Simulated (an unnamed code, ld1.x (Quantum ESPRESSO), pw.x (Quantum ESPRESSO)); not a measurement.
# Equation-of-state test of one TM potential (Tl (Z = 81))

ld1.x (Quantum ESPRESSO) 7.5 input, shortened:

```
&input
   title='Tl', zed=81., rel=1, dft='PW', iswitch=3,
   config='[Xe] 4f14 5d10 6s2 6p1'
 /
 &inputp
   pseudotype=2, tm=.true., lloc=0,
   nlcc=.false.
 /
3
6P  2  1   1.00   0.00  2.85  2.85  0.0
5D  3  2  10.00   0.00  1.55  1.55  0.0
6S  1  0   2.00   0.00  1.80  1.80  0.0
 &test
   configts(1)='5d10 6s2 6p1'
 /
```

Atomic tests: cutoffs needed: 50 Ry and 90 Ry (the cutoffs (Ry, on a coarse ladder) from which the occupation-weighted sum of valence levels, in a spherical-Bessel basis at the reference potential, stays within 10 and 1 mRy of its value at 400 Ry); ghost test: no extra level below or beside the all-electron valence levels (p, d, s, f tested) (spherical-Bessel basis up to 400 Ry, 20 bohr box); largest excitation error: -103 meV (all-electron minus pseudo) for 5d9 6s2 6p2, out of 7 test configurations.

Crystal test: bcc Tl in pw.x 7.5, no spin, 12³ k-points, Fermi–Dirac smearing 0.01 Ry, cutoffs 110/440 Ry. The reference is all-electron LAPW (unnamed code) with the same functional, mesh and smearing; V0 and B0 come from Birch–Murnaghan fits to the pressures at five volumes. Errors are pseudo minus all-electron; Δ is the rms difference of the E(V) curves that follow from these fits, minima aligned, over ±6 % about the mean V0. Mesh and smearing are coarse, so the numbers serve the comparison and aren't converged zero-temperature values; the lattice is a test structure that the element need not adopt.

| V (Å³/atom) | P all-electron (GPa) | P pseudo (GPa) |
| --- | --- | --- |
| 26.120 | 2.15 | 2.64 |
| 26.808 | 0.85 | 1.27 |
| 27.495 | -0.27 | 0.11 |
| 28.182 | -1.21 | -0.89 |
| 28.870 | -2.01 | -1.73 |

All-electron: a0 = 3.795 Å (V0 = 27.32 Å³/atom), B0 = 42.4 GPa.

Pseudopotential: mean pressure error (GPa): +0.38; a0 (Å): 3.806; a0 error (%): +0.30; B0 error (%): -0.1; Δ (meV/atom): 2.3.

Q: At the middle volume, how do free energy and pressure move when the wave cutoff is lowered (ecutrho kept at four times it)?

A:

| cutoff (Ry) | shift of F (meV/atom) | shift of P (GPa) |
| --- | --- | --- |
| 50 | +109.7 | -5.32 |
| 66 | +33.4 | -0.18 |
| 88 | +5.6 | -0.18 |

The run at the middle volume (72 k-points, 7 iterations) took about 1.9 min on one core of a shared host (Neoverse-N1, 64 threads, 124 GiB, load 61).
